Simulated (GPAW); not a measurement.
Runs of GPAW 26.7.0 on CeS. Symmetry: Fm-3m, No. 225, cubic system. The conventional cell has a = 5.766 Å, b = 5.766 Å, c = 5.766 Å, α = 90.00°, β = 90.00°, γ = 90.00°. Around Ce (site symmetry m-3m) lie 6 S at 2.88 Å. Around S (site symmetry m-3m) lie 6 Ce at 2.88 Å. The cell comes from a database or a generator and needn't be the stable form of this composition.

```tsv
spin	U	fixed moment (μB)	start of the occupation matrix	cycles with the matrix held	symmetry	gap on the mesh (eV)	pressure (GPa)	moment (μB)
collinear, ferromagnetic start	Ce f U = 1 eV	-	atoms	-	-	none	(a)	0.91
collinear, ferromagnetic start	Ce f U = 8 eV	1.0	atoms	-	-	-	-3.4	1.00
off	Ce f U = 8 eV	-	atoms	-	-	none	-7.5	-
collinear, ferromagnetic start	Ce f U = 8 eV	-	atoms	-	-	none	(b)	0.94
collinear, ferromagnetic start	Ce f U = 8 eV	-	random	15	point_group=False	none	3.5	(c)
```

Alike in all rows: task single point from a typed occupation; level PBE+U; potentials or basis GPAW PAW data sets (gpaw-data 1.2.1), pw; cell as given; k mesh 6 × 6 × 6; cutoff (eV) 600; smearing gaussian 0.05 eV.

Q: Estimate the missing entries.

A: (a) -2.7; (b) -3.7; (c) 1.02.

Caveats: the cutoff is short for stress and forces, so pressures can be off by a GPa or more; one-centre terms of the f shell are cut off; the magnetic or orbital state may not be the lowest (some runs); spin-orbit coupling is left out, which moves the levels of the heavy elements (some runs); the total moment is fixed, so each spin has its own Fermi level (some runs); U without spin polarisation on a metal has little footing (some runs); the occupation matrix was held by a function in the script for the first cycles and then freed (some runs).

A k mesh can miss the band edges, and the runs leave out spin-orbit coupling on Ce.

A gap of «none» marks a metal or a gap under the smearing width.

Cost: 5 timed runs behind this (inputs of 2 atoms) took 24 s to 14 min of wall time each (median 41 s), on one thread of AMD EPYC 7R43 (Zen 3) or Intel Xeon Platinum 8488C (Sapphire Rapids). The hosts were shared with other jobs.
